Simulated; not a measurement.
**Two states of CaCoO3**

```
Co O Ca
1.0
     3.81583    0.00000    0.00000
     0.00000    3.81583    0.00000
     0.00000    0.00000    3.81583
Co O Ca
1 3 1
Direct
  0.00000 0.00000 0.00000
  0.50000 0.00000 0.00000
  0.00000 0.50000 0.00000
  0.00000 0.00000 0.50000
  0.50000 0.50000 0.50000
```

Level: PBE, with U_eff = 6.32 eV on Co d (all-electron-ortho-atomic projectors); 420 eV; 6×6×6 Γ-centred mesh; fermi-dirac occupations (width 0.0541 eV); the program, fixed geometry.

State A: Co1 up (collinear spin). State B: Co1 up, O2 down, O3 down, O4 down (collinear spin).

Question: Compare the two self-consistent states.

Answer: State B is lower by 201.5 meV an atom at zero smearing; in free energy at this smearing B lies -202.0 meV an atom from A.

```tsv
state	free energy (meV/atom)	largest moment in a small sphere (μB)	net moment (μB/cell)	gap on mesh (eV)	pressure (GPa)	largest force (eV/Å)
A	202.0	2.77	3.75	metal	6.9	0.00
B	0.0	1.95	1.02	metal	2.4	0.00
```

Origin: a known structure type with other elements, at an estimated volume, so it need not be a known compound. Caveats: another magnetic order, which this cell may not hold, can open a gap.

Timing: of two timed runs behind this (inputs of 5 atoms), the shorter needed 71 s of wall time and the longer 3.8 min, on one thread of Arm Neoverse N1. Launch command: `dft run input.yaml --threads 1 --pin off --max-ram 2560MiB --backend cpu --events-out ev --progress --plain --runs-dir out`. The hosts were shared, so the times are rough. The program was a development build.
